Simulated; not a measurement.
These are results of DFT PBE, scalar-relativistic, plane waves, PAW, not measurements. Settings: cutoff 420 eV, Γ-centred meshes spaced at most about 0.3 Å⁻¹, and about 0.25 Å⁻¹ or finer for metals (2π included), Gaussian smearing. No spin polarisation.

These are static total energies at zero pressure.

Compare these two cells of Sn3GeTe4, each relaxed at this level.

A.

```xyz
8
Lattice="-3.1607 3.1607 6.3123 3.1607 -3.1607 6.3123 3.1607 3.1607 -6.3123" Properties=species:S:1:pos:R:3 pbc="T T T"
Sn    0.0000    3.1607    3.1562
Sn    3.1607    0.0000    3.1562
Sn    0.0000    0.0000    0.0000
Ge    0.0000    0.0000    6.3123
Te    0.0000    3.1607    0.0000
Te    3.1607    0.0000    0.0000
Te    0.0000    0.0000    3.2570
Te    0.0000    0.0000    9.3676
```

B.

```xyz
8
Lattice="4.4719 0.0000 0.0000 0.0000 4.4719 0.0000 0.0000 0.0000 12.6235" Properties=species:S:1:pos:R:3 pbc="T T T"
Sn    0.0000    0.0000    0.0000
Sn    2.2359    2.2359    3.1927
Sn    2.2359    2.2359    9.4308
Ge    0.0000    0.0000    6.3118
Te    0.0000    0.0000    3.2645
Te    2.2359    2.2359    6.3118
Te    0.0000    0.0000    9.3590
Te    2.2359    2.2359    0.0000
```

Question: Which arrangement of the elements on these sites is preferred, and by what margin?

Answer: They are level within the accuracy (under 1 meV/atom apart). The two share one framework of sites and differ in which element sits where. A has Sn and Ge ordered on rock salt sites, space group I4/mmm (No. 139), 31.5 Å³/atom and a gap of 0.02 eV on its mesh; B has Sn and Ge ordered on rock salt sites, space group P4/mmm (No. 123), 31.6 Å³/atom and no gap. Counting Te atoms around Ge and Sn (those within 1.25 times the shortest such distance or 1.15 times the sum of covalent radii, 1.27 where that leaves under three; the shortest distance is added where it exceeds 1.18 times the sum of covalent radii), A has Sn 6, Ge 6 from 3.1 Å and B has Sn 6, Ge 6 from 3.0 Å. In A, Sn on a site of symmetry -4m2 has 6 Te at 3.16 Å; Ge is surrounded by 6 Te at 3.06–3.16 Å; around Te on a site of symmetry mmm lie 4 Sn at 3.16 Å and 2 Ge at 3.16 Å; 2 more sites not described. In B, around Sn on a site of symmetry 4/mmm lie 6 Te at 3.16–3.26 Å; Ge is surrounded by 6 Te at 3.05–3.16 Å; Te on a site of symmetry 4mm is surrounded by 1 Ge at 3.05 Å and 5 Sn at 3.16–3.26 Å; 3 more sites not described. Both come from invented guesses. The lowest form computed isn't among them: it has Sn and Ge ordered on rock salt sites, space group R3m (No. 160), 32.4 Å³/atom and lies 11 meV/atom below the best shown.

The k mesh leaves some 4 meV/atom of noise in the energy of each metallic cell. These runs have no spin–orbit coupling, which can matter for Te. Cells relaxed within their symmetry can be saddle points.
